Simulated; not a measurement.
Ag₂As₃Br: input and output

Input file of the program:

```yaml
crystal:
  lattice:
    - [4.05807, 4.615117, 0.0]
    - [4.05807, -4.615117, 0.0]
    - [1.413879, 0.0, -7.518705]
  atoms:
    - { symbol: Ag, position: [0.3895, 0.1007, 0.71] }
    - { symbol: Ag, position: [0.8993, 0.6105, 0.79] }
    - { symbol: Ag, position: [0.6105, 0.8993, 0.29] }
    - { symbol: Ag, position: [0.1007, 0.3895, 0.21] }
    - { symbol: As, position: [0.1715, 0.0771, 0.0307] }
    - { symbol: As, position: [0.9229, 0.8285, 0.4693] }
    - { symbol: As, position: [0.8285, 0.9229, 0.9693] }
    - { symbol: As, position: [0.0771, 0.1715, 0.5307] }
    - { symbol: As, position: [0.7905, 0.2095, 0.75] }
    - { symbol: As, position: [0.2095, 0.7905, 0.25] }
    - { symbol: Br, position: [0.3736, 0.6264, 0.75] }
    - { symbol: Br, position: [0.6264, 0.3736, 0.25] }
  symmetry: { tolerance: 0.0003 }
kpoints:
  mp_grid: { grid: [3, 3, 3], shift: [0, 0, 0] }
  band_path:
    path:
      - [0.0, 0.0, 0.0]
      - [0.5, -0.5, 0.0]
      - [0.5, -0.5, -0.5]
      - [0.0, 0.0, -0.5]
      - [0.0, 0.0, 0.0]
    npoints: 13
magnetization:
  noncollinear: true
  spin_orbit: true
scf:
  occupations: { method: gaussian, width: 0.2928 }
  lower_state_search: "off"
  max_iter: 200
hamiltonian:
  pseudopotentials: { kind: paw_fr }
  xc: r2scan
basis:
  ecutwfc: 500
  fft_grid_basis: typed
output:
  forces: true
  stress: true
  eigenvalues: true
  bader: true
  populations: true
  elf: true
  write_potential: true
  volumetric_format: npy
  dos:
    e_range: [-12, 8]
    de: 0.05
    projected: { site_lists: { Ag: [Ag], As: [As], Br: [Br] } }
    method: { smearing: { sigma: 0.1, scheme: gaussian } }
checkpoint:
  read: saved_state
```

The run starts from an earlier solution of this cell. The state carries no moments; the state need not be the lowest.

Output (shortened):

```
Magnetization: |M| = 0.0000 μB,  M = (+0.0000, +0.0000, +0.0000) μB
Absolute magnetization: 0.0000 μB (∫|m|)
  site 0: m = (+0.0000, +0.0000, +0.0000) μB, |m| = 0.0000 μB  (R = 1.05 Å)
  site 1: m = (+0.0000, +0.0000, +0.0000) μB, |m| = 0.0000 μB  (R = 1.05 Å)
  site 2: m = (+0.0000, +0.0000, +0.0000) μB, |m| = 0.0000 μB  (R = 1.05 Å)
  site 3: m = (+0.0000, +0.0000, +0.0000) μB, |m| = 0.0000 μB  (R = 1.05 Å)
  site 4: m = (+0.0000, +0.0000, +0.0000) μB, |m| = 0.0000 μB  (R = 0.96 Å)
  site 5: m = (+0.0000, +0.0000, +0.0000) μB, |m| = 0.0000 μB  (R = 0.96 Å)
  site 6: m = (+0.0000, +0.0000, +0.0000) μB, |m| = 0.0000 μB  (R = 0.96 Å)
  site 7: m = (+0.0000, +0.0000, +0.0000) μB, |m| = 0.0000 μB  (R = 0.96 Å)
  site 8: m = (+0.0000, +0.0000, +0.0000) μB, |m| = 0.0000 μB  (R = 0.96 Å)
  site 9: m = (+0.0000, +0.0000, +0.0000) μB, |m| = 0.0000 μB  (R = 0.96 Å)
  site 10: m = (+0.0000, +0.0000, +0.0000) μB, |m| = 0.0000 μB  (R = 1.19 Å)
  site 11: m = (+0.0000, +0.0000, +0.0000) μB, |m| = 0.0000 μB  (R = 1.19 Å)
Free energy (F): -65132.9107 eV
Harris-Foulkes:  -65132.9107 eV  (|F-HF|=1.17e-9)
Internal energy: -65132.6169 eV  (E = F + TS)
E sigma→0 (E₀):  -65132.7638 eV
Entropy (-TS):   -0.2938 eV (-24.484 meV/atom)
Fermi energy:    8.6638 eV
--- Per-component energies (eV) ---
  E_band       = -3164.0929
  E_kinetic    = 2999.9988
  E_local      = -25816.5963  (includes V_loc(G=0)·N_el)
  E_nonlocal   = -3554.7454
  E_hartree    = 12644.7900
  E_xc         = -1658.0387
  E_vxc        = -1784.7981  (∫ρ·V_xc dr)
  E_paw        = -31261.0875  (= ΣΔE_a)
  E_vpaw       = -411.7825  (= ΣTr[D̂ρ^β])
  E_aug_tail   = 0.0002  (compensation charges beyond the density's cutoff)
  E_vtau       = 114.2643  (kinetic-family band-sum trace: ∫τ·v_τ [+ j·A + Jᵃ·Aᵃ] dr)
  E_ewald      = -18475.9355
  E_core_change = -11.0025  (= ΣΔE_core)
  E_smearing   = -0.2938  (= −TS)
--- Forces (eV/Å), atoms counted from 1 ---
  atom   1  Ag     0.0531     0.2427     0.2369
  atom   2  Ag    -0.0531     0.2427    -0.2369
  atom   3  Ag    -0.0531    -0.2427    -0.2369
  atom   4  Ag     0.0531    -0.2427     0.2369
  atom   5  As     0.5840    -0.1082     0.3308
  atom   6  As    -0.5840    -0.1082    -0.3308
  atom   7  As    -0.5840     0.1082    -0.3308
  atom   8  As     0.5840     0.1082     0.3308
  atom   9  As     0.0000    -1.3887     0.0000
  atom  10  As     0.0000     1.3887     0.0000
  atom  11  Br     0.0000    -0.1145     0.0000
  atom  12  Br     0.0000     0.1145     0.0000
--- Stress (GPa, compression-positive) ---
        3.9951       0.0000      -1.1636
        0.0000       5.8972       0.0000
       -1.1636       0.0000       1.7654
  P = ⅓ Tr σ = 3.8859 GPa (38.859 kbar)
--- Löwdin populations: 12 sites ---
  site symbol       q [e]
     0     Ag     18.4077
     1     Ag     18.4077
     2     Ag     18.4077
     3     Ag     18.4077
     4     As     15.0778
     5     As     15.0778
     6     As     15.0778
     7     As     15.0778
     8     As     15.1760
     9     As     15.1760
    10     Br      7.5139
    11     Br      7.5139
  spilling = 0.0038 (of n_electrons = 180.0000)
--- Bader charges: 12 sites ---
  site symbol  charge [e]  shift [e]  m_x [muB]  m_y [muB]  m_z [muB]
     0     Ag      0.2884     0.0018     0.0000     0.0000     0.0000
     1     Ag      0.2885     0.0018     0.0000     0.0000     0.0000
     2     Ag      0.2885     0.0018     0.0000     0.0000     0.0000
     3     Ag      0.2885     0.0018     0.0000     0.0000     0.0000
     4     As      0.0250     0.0010     0.0000     0.0000     0.0000
     5     As      0.0250     0.0010     0.0000     0.0000     0.0000
     6     As      0.0250     0.0010     0.0000     0.0000     0.0000
     7     As      0.0250     0.0010     0.0000     0.0000     0.0000
     8     As     -0.0763     0.0016     0.0000     0.0000     0.0000
     9     As     -0.0763     0.0016     0.0000     0.0000     0.0000
    10     Br     -0.5506     0.0000     0.0000     0.0000     0.0000
    11     Br     -0.5506     0.0000     0.0000     0.0000     0.0000
```

Total energies depend on the potentials used, so only differences within one code and one set of settings carry meaning.

Origin: a known structure type with other elements, at an estimated volume, so it need not be a known compound. Caveats: the k mesh is coarse if the cell is a metal; wide smearing.

Run time: the run behind this (12 atoms in its input) took 5 min on 4 threads (processor not recorded). The program was a development build.
